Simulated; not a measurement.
All numbers below come from DFT PBE, scalar-relativistic, plane waves, PAW. Cutoff 420 eV, Γ-centred meshes of about 0.25 Å⁻¹ or finer for metals and 0.3 Å⁻¹ for insulators (2π included), Gaussian smearing. No spin polarisation.

Relaxed structures of Ga4TeO, with energies over the first row. Coordination counts O or Te atoms around Ga (for each partner element, those within 1.25 times its shortest distance or 1.15 times the sum of covalent radii, where it is the nearest in units of that sum or under 1.3; a plus sign parts groups by distance over the sum of covalent radii; the shortest distance is added where it exceeds 1.18 times the sum of covalent radii; a slash parts the counts of unlike sites).

```tsv
#	form	sites	V (Å³/atom)	coordination	ΔE (meV/atom)
1	P2/m	Ga 2m, 2n; Te 1a; O 1f	23.3	Ga 1+1/1+2	0
2	Cm	Ga 4b, 4b; Te 2a; O 2a	23.1	Ga 1+1/2	15
3	Cmmm	Ga 4i, 4f; Te 2d; O 2b	22.2	Ga 1/2 from 3.3 Å	38
4	P-3m1	Ga 2d, 2d; Te 1a; O 1b	19.9	Ga 3/3 from 2.4 Å	109
```

A further structure, relaxed alike:

Space group P3m1 (No. 156). a = 5.597 Å, b = 5.597 Å, c = 7.303 Å, α = 90.00°, β = 90.00°, γ = 120.00°
```json
{"atom": "Ga", "site": "3d", "symmetry": ".m.", "x": "0.8242", "y": "0.1758", "z": "0.5428"}
{"atom": "Ga", "site": "1b", "symmetry": "3m.", "x": "0.3333", "y": "0.6667", "z": "0.3431"}
{"atom": "Te", "site": "1a", "symmetry": "3m.", "x": "0.0000", "y": "0.0000", "z": "0.2246"}
{"atom": "O", "site": "1a", "symmetry": "3m.", "x": "0.0000", "y": "0.0000", "z": "0.6806"}
```

Question: Where does it fall in the ranking, and at what energy?

Answer: It falls between rows 3 and 4, 68 meV/atom above row 1, with space group P3m1 (No. 156) and 33.0 Å³/atom. Counting O or Te atoms around Ga, this cell has Ga 2/3 from 3.3 Å and row 1 has Ga 1+1/1+2. Ga on a site of symmetry m has 1 O at 1.98 Å, 2 Ga at 2.65 Å, 1 Te at 2.88 Å, 2 Ga at 2.95 Å and 2 Ga at 3.16 Å; around Ga on a site of symmetry 3m lie 6 Ga at 3.16 Å, 3 Te at 3.35 Å and 3 O at 4.06 Å; Te is surrounded by 3 Ga at 2.88 Å, 1 O at 3.33 Å and 3 Ga at 3.35 Å; O has 3 Ga at 1.98 Å, 1 Te at 3.33 Å, 1 Te at 3.97 Å and 3 Ga at 4.06 Å.

The k mesh leaves some 4 meV/atom of noise in the energy of each metallic cell. Weakly bound directions are ill-defined at this level, which has no dispersion term (P3m1), and this can change margins and order among such cells. Spin–orbit coupling, which can matter for Te, is left out. With atoms moved at random, row 1 (by 116 meV/atom) fell into a lower structure. Row 2, row 3, row 4 and the further cell had no clear such test and can be saddle points.

Wall time of the runs, where recorded: PBE cell relaxation (5 runs, 6 atoms), 67 s to 8.9 min each on 1 to 4 threads; PBE phonon run, 12 min on 3 threads. They ran on Arm Neoverse V2. Launch command of the longest: `dft run input.yaml --threads 3 --pin off --max-ram 7680MiB --backend cpu --events-out ev --progress --plain --runs-dir out`. This isn't a like-for-like benchmark. The hosts were shared, so the times are rough. The program was a development build.
